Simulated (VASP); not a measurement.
A run of VASP 6.6.1 is set up as follows.

INCAR

```
SYSTEM = Te2Pd
  PREC = Accurate
  ENCUT = 520
  EDIFF = 1E-6
  ISMEAR = 0
  SIGMA = 0.05
  LREAL = .FALSE.
  LASPH = .TRUE.
  NELM = 80
  ALGO = Fast
  ISIF = 2
  LWAVE = .FALSE.
  LCHARG = .FALSE.
  ISPIN = 2
  MAGMOM = 0.5 0 0
  LORBIT = 11
  NUPDOWN = 0
  LMAXMIX = 4
  LDAU = .TRUE.
  LDAUTYPE = 2
  LDAUL = 2 -1
  LDAUU = 7 0
  LDAUJ = 0 0
  LDAUPRINT = 1
  GGA = PS
```

KPOINTS

```
regular mesh
0
G
  5 5 5
  0 0 0
```

The input POSCAR:

```
Te2Pd
1.0
    0.0000000000      3.3374898800      3.3374898800
    3.3374898800      0.0000000000      3.3374898800
    3.3374898800      3.3374898800      0.0000000000
Pd Te
1 2
Direct
    0.0000000000      0.0000000000      0.0000000000
    0.2500000000      0.2500000000      0.2500000000
    0.7500000000      0.7500000000      0.7500000000
```

Potentials or basis: VASP PAW PBE potentials, release 64 (Pd, Te).

The run is started by

```console
$ cat potpaw_PBE.64/Pd/POTCAR potpaw_PBE.64/Te/POTCAR > POTCAR
$ mpirun -np 1 vasp_std > vasp.out
```

Question: What does it give for the pressure?

Answer: -4.8 GPa.

Eigenvalues of the final occupation matrices:
| site | spin | trace | eigenvalues |
| --- | --- | --- | --- |
| site 1 d | 1 | 4.83 | 0.96 0.96 0.96 0.98 0.98 |
| site 1 d | 2 | 4.83 | 0.96 0.96 0.96 0.98 0.98 |

Caveat: the PAW data sets were made with another functional, which shifts forces and pressure a little; the total moment is fixed, so each spin has its own Fermi level; the U is typed as a test and isn't derived for this compound. The state reached can hang on the start; a lower one may exist.

The PBEsol+U single point behind this (3 atoms in its input) needed 23 s of wall time on one MPI rank of Intel Xeon Platinum 8559C (Emerald Rapids). The host was shared, so the time is rough.
